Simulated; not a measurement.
All numbers below come from DFT PBE, scalar-relativistic, plane waves, PAW. All cells share a 420 eV cutoff and Γ-centred k meshes spaced at most about 0.3 Å⁻¹ (about 0.25 or finer for metals, 2π included). No spin polarisation.

All energies are static (0 K, no zero-point motion).

Two forms of TlGa3Si were relaxed alike.

A.

Space group I4mm (No. 107). a = 4.530 Å, b = 4.530 Å, c = 10.491 Å, α = 90.00°, β = 90.00°, γ = 90.00°
```tsv
atom	site	symmetry	x	y	z
Tl	2a	4mm	0.5000	0.5000	0.4979
Ga	2a	4mm	0.0000	0.0000	0.3860
Ga	4b	2mm.	0.0000	0.5000	0.2476
Si	2a	4mm	0.5000	0.5000	0.1208
```

B.

Space group P4/nmm:1 (No. 129). a = 4.423 Å, b = 4.423 Å, c = 10.936 Å, α = 90.00°, β = 90.00°, γ = 90.00°
| atom | site | symmetry | x | y | z |
| --- | --- | --- | --- | --- | --- |
| Tl | 2c | 4mm | 0.0000 | 0.5000 | 0.7503 |
| Ga | 2c | 4mm | 0.5000 | 0.0000 | 0.8754 |
| Ga | 2b | -4m2 | 0.5000 | 0.5000 | 0.5000 |
| Ga | 2c | 4mm | 0.5000 | 0.0000 | 0.6421 |
| Si | 2a | -4m2 | 0.5000 | 0.5000 | 0.0000 |

Question: Which would you expect to be lower, and how large is the difference?

Answer: A is lower, by 44 meV/atom. A has space group I4mm (No. 107), 21.5 Å³/atom and no gap on its mesh; B has space group P4/nmm (No. 129), 21.4 Å³/atom and no gap. Counting Ga or Tl atoms around Si (for each partner element, those within 1.25 times its shortest distance or 1.15 times the sum of covalent radii, where it is the nearest in units of that sum or under 1.3), A has Si 5 and B has Si 4. Even the lower one lies +0.08 eV/atom against the reference forms of the elements (uncorrected), so neither is stable at this level. Both come from invented guesses. The lowest form computed isn't among them: it has space group P4/nmm (No. 129), 21.5 Å³/atom and lies 9 meV/atom below the best shown.

Spin–orbit coupling, which can matter for Tl, is left out. Cells relaxed within their symmetry can be saddle points. Some structure types and database cells were kept out of the candidates from the start, so a known form may be missing.
